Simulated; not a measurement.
The elements of this relaxed trial crystal are hidden behind letters.

```
lattice vectors (Å)
  -2.2008    2.2008    3.9949
   2.2008   -2.2008    3.9949
   2.2008    2.2008   -3.9949
fractional positions
X 0.2520 0.2520 0.0000
X 0.7480 0.7480 0.0000
Z 0.5000 0.5000 0.0000
```

Level of theory: DFT PBE, scalar-relativistic, plane waves, PAW. Plane waves to 420 eV, a 12×12×12 mesh through Γ for the 3-atom cell and 0.10 eV Gaussian smearing; no spin polarisation.

- Space group: I4/mmm (No. 139)
- Conventional cell: a = 4.402 Å, c = 7.990 Å
- Volume per atom: 25.80 Å³
- Density: 5.57 g/cm³
- Energy over the elements: −0.39 eV/atom
- Gap on the 12×12×12 mesh of the 3-atom cell: 0 eV (a metal)

Energies are uncorrected and count from the elements' standard states at the same level.

Q: X is a p-block element of period 5 and Z is a p-block element of period 2. Which elements are they?

A: X = Sb, Z = O, so the formula is Sb2O. Density times volume gives a mean mass of 5.57 × 25.80/1.6605 = 86.5 u per atom, and this set has 86.5 u. Among the elements that the hints allow, noble gases aside, only these give it. Sb is surrounded by 1 O at 1.98 Å; around O lie 2 Sb at 1.98 Å.

The end has Immm (No. 71) at a tolerance of 0.01 Å; the cell shown is made exact in the group found at 0.05 Å. These runs have no spin–orbit coupling, which can matter for Sb. A structure relaxed within its symmetry needn't be a true minimum. Another cell of the same search, in P1, lies 35 meV/atom lower, so this cell isn't the stable form at this level.

Cost: 3 of the runs behind this (PBE cell relaxation; inputs of 3 to 6 atoms) took 29 s to 4 min of wall time each, on one thread of AMD EPYC 9R45 (Zen 5). Launch command: `dft run input.yaml --threads 1 --pin off --max-ram 2560MiB --backend cpu --events-out ev --progress --plain --runs-dir out`. The hosts were shared, so the times are rough. The program was a development build.
